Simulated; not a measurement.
The calculation used DFT PBE, scalar-relativistic, plane waves, PAW. All cells share a 420 eV cutoff and Γ-centred k meshes spaced at most about 0.3 Å⁻¹ (about 0.25 or finer for metals, 2π included). No spin polarisation.

These are static total energies at zero pressure.

Question: Order these relaxed structures of Al5Cl by energy, lowest first, with the energy over the lowest of them.
A.

```
Al Cl
1.0
     5.63739    0.00000    0.00000
     0.00000    5.63739    0.00000
     0.00000    0.00000    5.63739
Al Cl
5 1
Direct
  0.25441 0.25441 0.25441
  0.74559 0.74559 0.25441
  0.74559 0.25441 0.74559
  0.25441 0.74559 0.74559
  0.00000 0.00000 0.00000
  0.50000 0.50000 0.50000
```

B.

```
Al Cl
1.0
     5.52588    0.00000    0.00000
    -2.76294    4.78555    0.00000
     0.00000    0.00000    4.57829
Al Cl
5 1
Direct
  0.66667 0.33333 0.00000
  0.50000 0.00000 0.50000
  0.50000 0.50000 0.50000
  0.00000 0.50000 0.50000
  0.33333 0.66667 0.00000
  0.00000 0.00000 0.00000
```

C.

```
Al Cl
1.0
     5.03603    0.00000    0.00000
    -2.51801    4.36133    0.00000
     0.00000    0.00000    4.92920
Al Cl
5 1
Direct
  0.33333 0.66667 0.00000
  0.00000 0.64998 0.50000
  0.64998 0.00000 0.50000
  0.35002 0.35002 0.50000
  0.66667 0.33333 0.00000
  0.00000 0.00000 0.00000
```

D.

```
Al Cl
1.0
     0.00000    3.87742    3.87742
     3.87742    0.00000    3.87742
     3.87742    3.87742    0.00000
Al Cl
5 1
Direct
  0.37510 0.37510 0.87470
  0.87470 0.37510 0.37510
  0.75000 0.75000 0.75000
  0.37510 0.37510 0.37510
  0.37510 0.87470 0.37510
  0.00000 0.00000 0.00000
```

Answer: C (0 meV/atom), B (51 meV/atom), D (92 meV/atom), A (884 meV/atom). Forms: C P-62m; B P6/mmm; D F-43m; A P-43m. Counting Al atoms around Cl (those within 1.25 times the shortest such distance or 1.15 times the sum of covalent radii, 1.27 where that leaves under three; a plus sign parts nearer from farther groups; the shortest distance is added where it exceeds 1.18 times the sum of covalent radii): C has Cl 12 from 2.9 Å; B has Cl 6+12 from 3.2 Å; D has Cl 16 from 3.2 Å; A has Cl 4. All come from invented guesses. The lowest form computed isn't among them: it has space group P4/mmm (No. 123), 17.7 Å³/atom and lies 73 meV/atom below the best shown. Even the lowest of the cells shown lies +0.08 eV/atom against the elements.

Cells relaxed within their symmetry can be saddle points. Some types were kept out of the candidates beforehand, so the set may lack a known form.
